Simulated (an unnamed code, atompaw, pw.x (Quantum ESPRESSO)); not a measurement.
# Equation-of-state test of one PAW (atompaw) potential (sulfur (S))

- Element: sulfur (S)
- Generator: atompaw 4.2.0.5
- Type: PAW
- Functional: LDA (PW92)
- Relativity: scalar-relativistic
- Frozen core: [Ne]
- Valence charge: 6
- Reference configuration: 3s2 3p4
- Partial waves: 3s (bound): rc 1.50 bohr; 3s channel at 3.8 Ry: rc 1.15 bohr; 3p (bound): rc 1.50 bohr; 3p channel at 1.9 Ry: rc 1.50 bohr; 3d channel at -0.05 Ry: rc 1.10 bohr
- Local potential: ultrasoft scheme with l = 3 at 1 Ry, radius 1.40 bohr
- Core correction: smooth core density matched at 1.20 bohr
- Augmentation charge: besselshape compensation charge, radius 1.50 bohr; PAW radius 1.50 bohr; waves and projectors: custom polynom2 7 10 vanderbiltortho

Crystal test: diamond S in pw.x 7.5, no spin, 8³ k-points, Fermi–Dirac smearing 0.01 Ry, cutoffs 40/400 Ry. The lattice is a test structure that the element need not adopt, and mesh and smearing are coarse.

pw.x input:

```
&control
  calculation='scf', prefix='x', pseudo_dir='./', outdir='./tmp', tstress=.true., disk_io='none'
/
&system
  ibrav=0, nat=2, ntyp=1, ecutwfc=40, ecutrho=400, nbnd=14,
  occupations='smearing', smearing='fd', degauss=0.01
/
&electrons
  conv_thr=1e-09, mixing_beta=0.4, electron_maxstep=70
/
ATOMIC_SPECIES
S 1.0 S.UPF
CELL_PARAMETERS angstrom
  0.00000000 2.81808028 2.81808028
  2.81808028 0.00000000 2.81808028
  2.81808028 2.81808028 0.00000000
ATOMIC_POSITIONS crystal
S 0.0000 0.0000 0.0000
S 0.2500 0.2500 0.2500
K_POINTS automatic
8 8 8 0 0 0
```

```bash
pw.x < S.scf.in > S.scf.out
```

Task: How does the run end?

Result: It converges; the pressure is 0.20 GPa against 0.01 GPa from all-electron LAPW.  The log shows:

```
     scf convergence threshold =      1.0E-09
     Exchange-correlation= SLA PW NOGX NOGC
     number of k points=    29  Fermi-Dirac smearing, width (Ry)=  0.0100
     negative rho (up, down):  8.020E-03 0.000E+00
     iteration #  1     ecut=    40.00 Ry     beta= 0.40
     negative rho (up, down):  7.998E-03 0.000E+00
     total energy              =    -127.50134682 Ry
     estimated scf accuracy    <       0.00246887 Ry
     iteration #  2     ecut=    40.00 Ry     beta= 0.40
     negative rho (up, down):  7.956E-03 0.000E+00
     total energy              =    -127.50083609 Ry
     estimated scf accuracy    <       0.00070750 Ry
     iteration #  3     ecut=    40.00 Ry     beta= 0.40
     negative rho (up, down):  7.925E-03 0.000E+00
     total energy              =    -127.50085364 Ry
     estimated scf accuracy    <       0.00003379 Ry
     iteration #  4     ecut=    40.00 Ry     beta= 0.40
     negative rho (up, down):  7.918E-03 0.000E+00
     total energy              =    -127.50085749 Ry
     estimated scf accuracy    <       0.00000021 Ry
     iteration #  5     ecut=    40.00 Ry     beta= 0.40
     negative rho (up, down):  7.913E-03 0.000E+00
     total energy              =    -127.50085762 Ry
     estimated scf accuracy    <       0.00000023 Ry
     iteration #  6     ecut=    40.00 Ry     beta= 0.40
     negative rho (up, down):  7.914E-03 0.000E+00
     total energy              =    -127.50085765 Ry
     estimated scf accuracy    <          1.9E-09 Ry
     iteration #  7     ecut=    40.00 Ry     beta= 0.40
     negative rho (up, down):  7.915E-03 0.000E+00
     the Fermi energy is     5.2208 ev
!    total energy              =    -127.50085765 Ry
     estimated scf accuracy    <          1.0E-10 Ry
     smearing contrib. (-TS)   =      -0.00748423 Ry
     convergence has been achieved in   7 iterations
     negative rho (up, down):  7.915E-03 0.000E+00
          total   stress  (Ry/bohr**3)                   (kbar)     P=        1.95
     Message from routine punch:
     Nothing written, as per user request (disk_io='none')
```

One of the runs behind this, made with atompaw, took 3 s of wall time on one thread of Intel Xeon Platinum 8259CL. Launch command: `atompaw < S.input > S.log`. The host was shared with other jobs, which can slow a run.
